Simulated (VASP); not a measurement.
# Si12H3C20 in VASP: relaxation of the atoms with LDA

Aim: the relaxation of the atoms of Si12H3C20 with LDA.

All numbers are computed with VASP 6.6.1; they aren't measurements. Logs are shortened: lines on timing, memory, paths and dates and some standing lists are left out, and cuts for length are marked.

## (1) Starting point

The cell holds a slab with vacuum, 35 atoms: a = 5.336 Å, b = 5.336 Å, c = 34.284 Å, α = 90.00°, β = 90.00°, γ = 60.00°.

## (2) Relaxation of the atoms, LDA

Input file INCAR:

```
PREC     = Accurate       # precision mode
ENCUT    = 450            # plane-wave cutoff, eV
EDIFF    = 1E-6           # SCF threshold, eV
ISMEAR   = 0              # smearing method
SIGMA    = 0.03           # smearing width, eV
LREAL    = F              # projectors in reciprocal space
LASPH    = T              # aspherical terms in the spheres
NELM     = 60             # most SCF steps
ALGO     = Fast           # electronic algorithm
ISIF     = 2              # what is computed and relaxed
LWAVE    = F              # write WAVECAR
LCHARG   = F              # write CHGCAR
IBRION   = 2              # ionic algorithm
NSW      = 40             # ionic steps
EDIFFG   = -0.01          # ionic threshold
KPAR     = 4
```

Input file KPOINTS:

```
regular mesh
0
Gamma
  8 8 1
```

Input file POSCAR:

```
Si12H3C20
1.0
    4.6215000000      2.6682242691      0.0000000000
    0.0000000000      5.3364485381      0.0000000000
    0.0000000000      0.0000000000     34.2840000000
Si C H
12 20 3
Selective dynamics
Direct
    0.0000000000      0.0000000000      0.5916462490  T T T
    0.3333333333      0.3333333333      0.5916462490  T T T
    0.6666666667      0.6666666667      0.5916462490  T T T
    0.3333333333      0.0000000000      0.5182009100  T T T
    0.6666666667      0.3333333333      0.5182009100  T T T
    0.0000000000      0.6666666667      0.5182009100  T T T
    0.6666666667      0.0000000000      0.4447555711  T T T
    1.0000000000      0.3333333333      0.4447555711  T T T
    0.3333333333      0.6666666667      0.4447555711  T T T
    0.0000000000      0.0000000000      0.3713102322  F F F
    0.3333333333      0.3333333333      0.3713102322  F F F
    0.6666666667      0.6666666667      0.3713102322  F F F
    0.3333333333      0.0000000000      0.5732703302  T T T
    0.6666666667      0.3333333333      0.5732703302  T T T
    0.0000000000      0.6666666667      0.5732703302  T T T
    0.6666666667      0.0000000000      0.4998249912  T T T
    1.0000000000      0.3333333333      0.4998249912  T T T
    0.3333333333      0.6666666667      0.4998249912  T T T
    0.0000000000      0.0000000000      0.4263796523  T T T
    0.3333333333      0.3333333333      0.4263796523  T T T
    0.6666666667      0.6666666667      0.4263796523  T T T
    0.3333333333      0.0000000000      0.3529343134  F F F
    0.6666666667      0.3333333333      0.3529343134  F F F
    0.0000000000      0.6666666667      0.3529343134  F F F
    0.0000000000      0.0000000000      0.6558161241  T T T
    0.1666666667      0.1666666667      0.6558161241  T T T
    0.0000000000      0.5000000000      0.6558161241  T T T
    0.1666666667      0.6666666667      0.6558161241  T T T
    0.5000000000      0.0000000000      0.6558161241  T T T
    0.6666666667      0.1666666667      0.6558161241  T T T
    0.5000000000      0.5000000000      0.6558161241  T T T
    0.6666666667      0.6666666667      0.6558161241  T T T
    0.3333333333      0.0000000000      0.3208493758  F F F
    0.6666666667      0.3333333333      0.3208493758  F F F
    0.0000000000      0.6666666667      0.3208493758  F F F
```

Potentials or basis: VASP PAW LDA potentials, release 64 (Si, C, H).

On the command line:

```
cat potpaw_LDA.64/Si/POTCAR potpaw_LDA.64/C/POTCAR potpaw_LDA.64/H/POTCAR > POTCAR
mpirun -np 4 vasp_std > vasp.out
```

OUTCAR:

```text
PREC = Accurate
   ENCUT = 450
   EDIFF = 1E-6
   ISMEAR = 0
   LREAL = F
   LASPH = T
   NELM = 60
   ISIF = 2
   IBRION = 2
   NSW = 40
   EDIFFG = -0.01

 ion  position               nearest neighbor table
   1  0.000  0.000  0.592-  14 1.89  15 1.89  13 1.89  25 2.20   2 3.08   3 3.08   3 3.08   2 3.08
                             3 3.08   2 3.08   5 3.08   6 3.08   4 3.08
   2  0.333  0.333  0.592-  13 1.89  15 1.89  14 1.89   3 3.08   3 3.08   1 3.08   1 3.08   1 3.08
                             3 3.08   4 3.08   6 3.08   5 3.08
   3  0.667  0.667  0.592-  15 1.89  13 1.89  14 1.89  32 2.20   2 3.08   2 3.08   1 3.08   1 3.08
                             1 3.08   2 3.08   6 3.08   4 3.08   5 3.08
   4  0.333  0.000  0.518-  17 1.89  18 1.89  16 1.89  13 1.89   5 3.08   6 3.08   6 3.08   5 3.08
                             6 3.08   5 3.08   8 3.08   9 3.08   7 3.08   2 3.08   1 3.08   3 3.08
   5  0.667  0.333  0.518-  16 1.89  17 1.89  18 1.89  14 1.89   6 3.08   4 3.08   4 3.08   6 3.08
                             4 3.08   6 3.08   7 3.08   8 3.08   9 3.08   1 3.08   3 3.08   2 3.08
   6  0.000  0.667  0.518-  16 1.89  18 1.89  17 1.89  15 1.89   5 3.08   4 3.08   4 3.08   5 3.08
                             4 3.08   5 3.08   7 3.08   9 3.08   8 3.08   1 3.08   3 3.08   2 3.08
   7  0.667  0.000  0.445-  21 1.89  19 1.89  20 1.89  16 1.89   9 3.08   8 3.08   8 3.08   9 3.08
                             8 3.08   9 3.08   6 3.08   5 3.08  12 3.08  10 3.08  11 3.08   4 3.08
   8  0.000  0.333  0.445-  19 1.89  20 1.89  21 1.89  17 1.89   9 3.08   7 3.08   7 3.08   7 3.08
                             9 3.08   9 3.08   4 3.08  10 3.08   5 3.08  11 3.08  12 3.08   6 3.08
   9  0.333  0.667  0.445-  19 1.89  20 1.89  21 1.89  18 1.89   8 3.08   7 3.08   7 3.08   8 3.08
                             7 3.08   8 3.08  10 3.08   4 3.08   6 3.08   5 3.08  11 3.08  12 3.08
  10  0.000  0.000  0.371-  23 1.89  24 1.89  22 1.89  19 1.89  11 3.08  12 3.08  12 3.08  11 3.08
                            12 3.08  11 3.08   9 3.08   8 3.08   7 3.08
  11  0.333  0.333  0.371-  22 1.89  24 1.89  23 1.89  20 1.89  12 3.08  12 3.08  10 3.08  10 3.08
[... 12 lines left out ...]
  22  0.333  0.000  0.353-  33 1.10  11 1.89  10 1.89  12 1.89
  23  0.667  0.333  0.353-  34 1.10  10 1.89  12 1.89  11 1.89
  24  0.000  0.667  0.353-  35 1.10  10 1.89  12 1.89  11 1.89
  25  0.000  0.000  0.656-  28 1.54  30 1.54  26 1.54   1 2.20
  26  0.167  0.167  0.656-  27 1.54  29 1.54  25 1.54
  27  0.000  0.500  0.656-  26 1.54  32 1.54  28 1.54
  28  0.167  0.667  0.656-  25 1.54  31 1.54  27 1.54
  29  0.500  0.000  0.656-  32 1.54  26 1.54  30 1.54
  30  0.667  0.167  0.656-  31 1.54  25 1.54  29 1.54
  31  0.500  0.500  0.656-  30 1.54  28 1.54  32 1.54
  32  0.667  0.667  0.656-  29 1.54  27 1.54  31 1.54   3 2.20
  33  0.333  0.000  0.321-  22 1.10
  34  0.667  0.333  0.321-  23 1.10
  35  0.000  0.667  0.321-  24 1.10

  LATTYP: Found a hexagonal cell.
 ALAT       =     5.3364485381
 C/A-ratio  =     6.4244974453

  Lattice vectors:

 A1 = (   0.0000000000,  -5.3364485381,   0.0000000000)
 A2 = (   4.6215000000,   2.6682242691,   0.0000000000)
 A3 = (   0.0000000000,   0.0000000000,  34.2840000000)

Analysis of symmetry for initial positions (statically):
=====================================================================
 Subroutine PRICEL returns:
 Original cell was already a primitive cell.

 Routine SETGRP: Setting up the symmetry group for a
 hexagonal supercell.

 Subroutine GETGRP returns: Found  6 space group operations
 (whereof  3 operations were pure point group operations)
 out of a pool of 24 trial point group operations.

The static configuration has the point symmetry C_3 .
 The point group associated with its full space group is C_3v.

Analysis of symmetry for dynamics (positions and initial velocities):
=====================================================================
 Subroutine PRICEL returns:
 Original cell was already a primitive cell.

 Routine SETGRP: Setting up the symmetry group for a
 hexagonal supercell.

 Subroutine GETGRP returns: Found  6 space group operations
 (whereof  3 operations were pure point group operations)
 out of a pool of 24 trial point group operations.

The dynamic configuration has the point symmetry C_3 .
 The point group associated with its full space group is C_3v.

Analysis of constrained symmetry for selective dynamics:
=====================================================================
 Subroutine PRICEL returns:
 Original cell was already a primitive cell.

 Routine SETGRP: Setting up the symmetry group for a
[... 137 lines left out ...]
  0.500000  0.125000  0.000000     12.000000
  0.500000  0.250000  0.000000      6.000000
 -0.375000  0.250000  0.000000      6.000000
   k-points           NKPTS =     10   k-points in BZ     NKDIM =     10   number of bands    NBANDS=     83
   number of dos      NEDOS =    301   number of ions     NIONS =     35
   total plane-waves  NPLWV = 384000
   dimension x,y,z NGX =    40 NGY =   40 NGZ =  240
   dimension x,y,z NGXF=    80 NGYF=   80 NGZF=  480
   ions per type =              12  20   3
   NGX,Y,Z   is equivalent  to a cutoff of  12.46, 12.46, 11.64 a.u.
   NGXF,Y,Z  is equivalent  to a cutoff of  24.92, 24.92, 23.28 a.u.
 SYSTEM =  unknown system
   PREC   = accura    normal or accurate (medium, high low for compatibility)
   ISTART =      0    job   : 0-new  1-cont  2-samecut
   ICHARG =      2    charge: 1-file 2-atom 10-const
   ISPIN  =      1    spin polarized calculation?
   LNONCOLLINEAR =      F non collinear calculations
   LSORBIT =      F    spin-orbit coupling
   LASPH  =      T    aspherical Exc in radial PAW
   ENCUT  =  450.0 eV  33.07 Ry    5.75 a.u.   9.23  9.23 59.30*2*pi/ulx,y,z
   NELM   =     60;   NELMIN=  2; NELMDL= -5     # of ELM steps
   EDIFF  = 0.1E-05   stopping-criterion for ELM
   LREAL  =      F    real-space projection
   EDIFFG = -.1E-01   stopping-criterion for IOM
   NSW    =     40    number of steps for IOM
   IBRION =      2    ionic relax: 0-MD 1-quasi-New 2-CG
   NFREE  =      1    steps in history (QN), initial steepest desc. (CG)
   ISIF   =      2    stress and relaxation
   ISYM   =      2    0-nonsym 1-usesym 2-fastsym
   POTIM  = 0.5000    time-step for ionic-motion
   TEBEG  =    0.0;   TEEND  =   0.0 temperature during run
   PSTRESS=    0.0 pullay stress
   NELECT =     131.0000    total number of electrons
   NUPDOWN=      -1.0000    fix difference up-down
   EMIN   =  10.00;   EMAX   =-10.00  energy-range for DOS
   EFERMI =   0.00;   METHOD = LEGACY
   ISMEAR =     0;   SIGMA  =   0.03  broadening in eV -4-tet -1-fermi 0-gaus
   EFERMI_NEDOS =   21; number of points for ismear=-14 and -15
   IALGO  =     68    algorithm
   IMIX   =      4    mixing-type and parameters
     AMIX     =   0.40;   BMIX     =  1.00
     AMIX_MAG =   1.60;   BMIX_MAG =  1.00
  volume/ion in A,a.u.               =      24.16       163.03
  Fermi-wavevector in a.u.,A,eV,Ry     =   0.879272  1.661582 10.518915  0.773118
  Thomas-Fermi vector in A             =   1.999472
   LORBIT       =      0    0 simple, 1 ext, 2 COOP (PROOUT), +10 PAW based schemes
   GGA     = CA    functional components
   LHFCALC =     F    Hartree Fock is set to
   AEXX    =    0.0000 exact exchange contribution
   IVDW    =     0    specifies the selected vdW correction
   LEPSILON=     F    determine dielectric tensor
   LRPA    =     F    only Hartree local field effects (RPA)
 conjugate gradient relaxation of ions
 non-spin polarized calculation
 RMM-DIIS sequential band-by-band and
 Gauss-broadening in eV      SIGMA  =   0.03
  energy-cutoff  :      450.00
  volume of cell :      845.53
 maximum number of plane-waves:     18358
 NGX is ok and might be reduce to    40
   NGX = 19   NGY = 19   NGZ =119

--------------------------------------- Ionic step        1  -------------------------------------------

 number of electron     131.0000002 magnetization

 Free energy of the ion-electron system (eV)
  ---------------------------------------------------
  ext. energy  EPLUGINS =         0.00000000
  ---------------------------------------------------
  free energy    TOTEN  =      -283.87593899 eV

  energy without entropy =     -283.87341036  energy(sigma->0) =     -283.87467467

------------------------ aborting loop because EDIFF is reached ----------------------------------------

  FORCE on cell =-STRESS in cart. coord.  units (eV):
  Direction    XX          YY          ZZ          XY          YZ          ZX
  --------------------------------------------------------------------------------------
  -------------------------------------------------------------------------------------
  Total      -39.5922781    -39.5922781     -8.6957478     -0.0000000      0.0000000      0.0000000
  in kB      -75.0229788    -75.0229788    -16.4774784     -0.0000000      0.0000000      0.0000000
  external PRESSURE =     -55.5078120 kB  Pullay stress =       0.0000000 kB
[... 188 lines left out ...]
  FREE ENERGIE OF THE ION-ELECTRON SYSTEM (eV)
  ---------------------------------------------------
  free  energy   TOTEN  =      -284.6470847715 eV

  energy  without entropy=     -284.6411590069  energy(sigma->0) =     -284.64412189

[... ionic steps 4 to 27 ...]

--------------------------------------- Ionic step       28  -------------------------------------------

 number of electron     131.0000010 magnetization

------------------------ aborting loop because EDIFF is reached ----------------------------------------
[... 133 lines left out ...]
--------------------------------------- Ionic step       30  -------------------------------------------

 number of electron     131.0000010 magnetization

 Free energy of the ion-electron system (eV)
  ---------------------------------------------------
  ext. energy  EPLUGINS =         0.00000000
  ---------------------------------------------------
  free energy    TOTEN  =      -284.97750822 eV

  energy without entropy =     -284.97461206  energy(sigma->0) =     -284.97606014

 E-fermi :   1.3619     XC(G=0):  -4.7782

 val. band max:        1.3563873037   @ k =   0.1250   0.0000   0.0000
 cond. band min:       1.3969045034   @ k =   0.5000   0.2500   0.0000
 fundamental gap:      0.0405171997
 Fermi energy:         1.3618536792

 k-point     1 :       0.0000    0.0000    0.0000
  band No.  band energies     occupation
      1     -17.9039      2.00000
      2     -15.7114      2.00000
      3     -14.9862      2.00000
      4     -13.9502      2.00000
      5     -13.6687      2.00000
      6     -13.6687      2.00000
[... 789 lines left out ...]
     76       4.5474      0.00000
     77       4.6024      0.00000
 [bands above 77 left out]

------------------------ aborting loop because EDIFF is reached ----------------------------------------

  FORCE on cell =-STRESS in cart. coord.  units (eV):
  Direction    XX          YY          ZZ          XY          YZ          ZX
  --------------------------------------------------------------------------------------
  -------------------------------------------------------------------------------------
  Total      -35.7597823    -35.7597823     -1.7536635     -0.0000000      0.0000000     -0.0000000
  in kB      -67.7608242    -67.7608242     -3.3229980     -0.0000000      0.0000000     -0.0000000
  external PRESSURE =     -46.2815488 kB  Pullay stress =       0.0000000 kB
[... 50 lines left out ...]
  FREE ENERGIE OF THE ION-ELECTRON SYSTEM (eV)
  ---------------------------------------------------
  free  energy   TOTEN  =      -284.9775082234 eV

  energy  without entropy=     -284.9746120612  energy(sigma->0) =     -284.97606014

 reached required accuracy - stopping structural energy minimisation
```

It took 2.2 h on 4 MPI ranks of Intel Xeon Platinum 8259CL at 2.50GHz (Skylake/Cascade Lake), shared host; peak memory 0.88 GiB.

Results:

| Property | Result |
| --- | --- |
| Free energy | -284.9775 eV |
| Energy gained by relaxing | 31.5 meV/atom |
| Ionic steps | 30 |
| Band gap on the k mesh | none (metal or under the smearing width) |

Step by step:
```tsv
step	energy change (eV)	largest force (eV/Å)	pressure (GPa)
1	0.0000	2.4733	-5.55
2	-0.7452	1.4300	-5.26
3	-0.7711	1.1995	-5.11
4	-0.9171	1.2428	-5.05
5	-0.9621	1.1154	-5.08
6	-1.0101	1.1138	-5.14
7	-1.0110	1.1135	-5.14
8	-1.0464	1.1152	-5.07
9	-1.0565	1.1168	-5.00
10	-1.0812	1.1168	-4.94
11	-1.0853	1.1164	-4.90
12	-1.0897	1.1087	-4.89
13	-1.0898	1.1092	-4.89
14	-1.0917	1.1012	-4.87
15	-1.0918	1.1025	-4.88
16	-1.0931	1.1003	-4.86
17	-1.0939	1.0973	-4.85
18	-1.0951	1.0966	-4.84
19	-1.0957	1.0955	-4.83
20	-1.0965	1.0948	-4.82
21	-1.0977	1.0929	-4.78
22	-1.0977	1.0891	-4.71
23	-1.0981	1.0911	-4.75
24	-1.0990	1.0899	-4.73
25	-1.0993	1.0888	-4.71
26	-1.1002	1.0882	-4.69
27	-1.1010	1.0870	-4.65
28	-1.1015	1.0872	-4.63
29	-1.1015	1.0874	-4.63
30	-1.1016	1.0875	-4.63
```

Final structure:
```
Si C H
1.0
     4.62150    2.66822    0.00000
     0.00000    5.33645    0.00000
     0.00000    0.00000   34.28400
Si C H
12 20 3
Cartesian
  0.0000 0.0000 20.2424
  1.5405 2.6682 19.9160
  3.0810 5.3364 20.2424
  1.5405 0.8905 17.6992
  3.0801 3.5571 17.6992
  0.0009 3.5571 17.6992
  3.0817 7.1149 15.2178
  4.6208 4.4467 15.2178
  1.5405 4.4478 15.2178
  0.0000 0.0000 12.7300
  1.5405 2.6682 12.7300
  3.0810 5.3364 12.7300
  1.5405 6.1943 19.6135
  3.1083 3.5734 19.6135
  4.5942 6.2416 19.6135
  3.0820 7.1147 17.1053
  4.6205 4.4464 17.1053
  1.5405 4.4482 17.1053
  0.0000 0.0000 14.6058
  1.5405 2.6682 14.6047
  3.0810 5.3364 14.6058
  1.5405 0.8894 12.1000
  3.0810 3.5576 12.1000
  0.0000 3.5576 12.1000
  0.0000 0.0000 22.2349
  0.7979 1.3853 22.5089
  0.0581 2.6666 22.5089
  0.8007 3.9528 22.5089
  2.2831 1.3853 22.5089
  3.0229 2.6666 22.5089
  2.2803 3.9528 22.5089
  3.0810 5.3364 22.2349
  1.5405 0.8894 11.0000
  3.0810 3.5576 11.0000
  0.0000 3.5576 11.0000
```

Caveat: the cutoff is under 1.25 times the usual one of these potentials, so pressure, stress and relaxed cells hold a basis-set (Pulay) error.
